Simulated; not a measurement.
Which starts lead to the lowest NaHf₃NbBi₃ cell?

The calculation used DFT PBE, scalar-relativistic, plane waves, PAW. Each cell gets a short relaxation within its symmetry: 420 eV, a coarse mesh through Γ, smearing of 0.2 eV, at most 16 steps to 0.08 eV/Å and 0.8 GPa. No spin polarisation. Energies are free energies per atom, good to about 0.1 eV/atom between metallic cells, end volumes are rough, and groups of ends are read at 0.1 Å.

The candidates are structure types from databases with the species swapped and random cells on Wyckoff sites, with guessed sizes.

| # | made from | sites | V start (Å³/atom) |
| --- | --- | --- | --- |
| 1 | random sites (R-3m) | Na 3b; Hf 9d; Nb 3a; Bi 9e | 23.7 |
| 2 | random sites (P6/mmm) | Na 1a; Hf 3f; Nb 1b; Bi 3g | 23.5 |
| 3 | random sites (Pm-3m) | Na 1b; Hf 3d; Nb 1a; Bi 3c | 25.8 |
| 4 | random sites (Pm-3m) | Na 1b; Hf 3c; Nb 1a; Bi 3d | 27.8 |
| 5 | random sites (Pm-3m) | Na 1a; Hf 3d; Nb 1b; Bi 3c | 26.8 |
| 6 | random sites (P4/mmm) | Na 1a; Hf 2g, 1d; Nb 1c; Bi 1b, 2f | 27.7 |
| 7 | LiNi3O3F cell (P4/mmm) | Na 1b; Hf 2h, 1a; Nb 1d; Bi 2g, 1c | 22.0 |
| 8 | random sites (P4/mmm) | Na 1d; Hf 1a, 2e; Nb 1b; Bi 2h, 1c | 28.1 |
| 9 | random sites (P6/mmm) | Na 1b; Hf 3f; Nb 1a; Bi 3g | 27.0 |
| 10 | random sites (P4/mmm) | Na 1c; Hf 2g, 1b; Nb 1d; Bi 2e, 1a | 25.7 |
| 11 | random sites (Pm-3m) | Na 1a; Hf 3c; Nb 1b; Bi 3d | 28.0 |
| 12 | random sites (P3m1) | Na 1b; Hf 3d; Nb 1a; Bi 3d | 28.4 |
| 13 | random sites (R-3m) | Na 3a; Hf 9e; Nb 3b; Bi 9d | 28.4 |
| 14 | Li3CuOF3 cell (P4/mmm) | Na 1c; Hf 2h, 1b; Nb 1a; Bi 2g, 1d | 19.1 |
| 15 | random sites (P-62m) | Na 1b; Hf 3g; Nb 1a; Bi 3f | 28.9 |
| 16 | random sites (P-6m2) | Na 1a; Hf 3k; Nb 1b; Bi 2h, 1e | 27.3 |
| 17 | random sites (P6mm) | Na 1a; Hf 3c; Nb 1a; Bi 3c | 27.1 |
| 18 | random sites (R-3m) | Na 3b; Hf 9e; Nb 3a; Bi 9d | 27.9 |
| 19 | random sites (P6mm) | Na 1a; Hf 3c; Nb 1a; Bi 1a, 2b | 22.6 |
| 20 | random sites (P-4m2) | Na 1a; Hf 1b, 2g; Nb 1c; Bi 2f, 1d | 26.4 |
| 21 | LiNi3O3F cell (P4/mmm) | Na 1b; Hf 2g, 1c; Nb 1d; Bi 2h, 1a | 22.0 |

Q: Which candidates end lowest after the short relaxation, and how do the others rank?

A: The lowest end has space group R-3m (No. 166) and 24.0 Å³/atom; candidates 1 and 13 both fall into it. The lowest start before relaxing, candidate 13, is one of them.

| # | E start (eV/atom) | E end (eV/atom) | end group | V end (Å³/atom) | finished | same end as |
| --- | --- | --- | --- | --- | --- | --- |
| 13 | 0.16 | 0.00 | R-3m | 24.0 | yes | - |
| 1 | 0.23 | 0.00 | R-3m | 24.0 | yes | 13 |
| 18 | 0.40 | 0.19 | R-3m | 24.1 | yes | - |
| 3 | 0.25 | 0.25 | Pm-3m | 26.4 | yes | - |
| 11 | 0.27 | 0.25 | Pm-3m | 26.6 | yes | 3 |
| 7 | 0.69 | 0.34 | P4/mmm | 27.0 | yes | - |
| 17 | 0.97 | 0.35 | P6mm | 25.8 | yes | - |
| 14 | 1.67 | 0.44 | P4/mmm | 25.8 | yes | - |
| 21 | 0.65 | 0.44 | P4/mmm | 26.0 | yes | 14 |
| 12 | 8.25 | 0.47 | P3m1 | 31.4 | stopped early | - |
| 9 | 1.08 | 0.49 | P6/mmm | 26.1 | yes | - |
| 5 | 0.58 | 0.58 | Pm-3m | 26.1 | yes | - |
| 4 | 0.60 | 0.58 | Pm-3m | 26.3 | yes | 5 |
| 19 | 8.38 | 0.62 | P6mm | 29.3 | yes | - |
| 15 | 2.04 | 0.62 | P-62m | 26.6 | yes | - |
| 2 | 0.81 | 0.63 | P6/mmm | 26.1 | yes | - |
| 20 | 2.25 | 0.81 | P-4m2 | 28.8 | stopped early | - |
| 10 | 4.69 | 1.08 | P4/mmm | 42.7 | yes | - |
| 16 | 2.66 | 1.29 | P-6m2 | 42.1 | yes | - |
| 8 | 3.51 | 1.51 | P4/mmm | 38.0 | yes | - |
| 6 | 2.81 | 1.82 | P4/mmm | 39.3 | yes | - |

Energies count from the lowest end; groups are read at 0.1 Å. Cells stopped early, at the step cap or the time limit, are upper bounds. Ends are matched loosely, so a merged end can be a slightly distorted copy, and ends listed apart can be strained forms of one structure.

Spin–orbit coupling, which can matter for Bi and Hf, is left out. A magnetic state wasn't ruled out in cells without spin, among them Pm-3m. The runs shown took about 46 CPU minutes on Arm Neoverse V1, a shared host. Some candidate types were left out of the draw beforehand, so a known form may be missing.
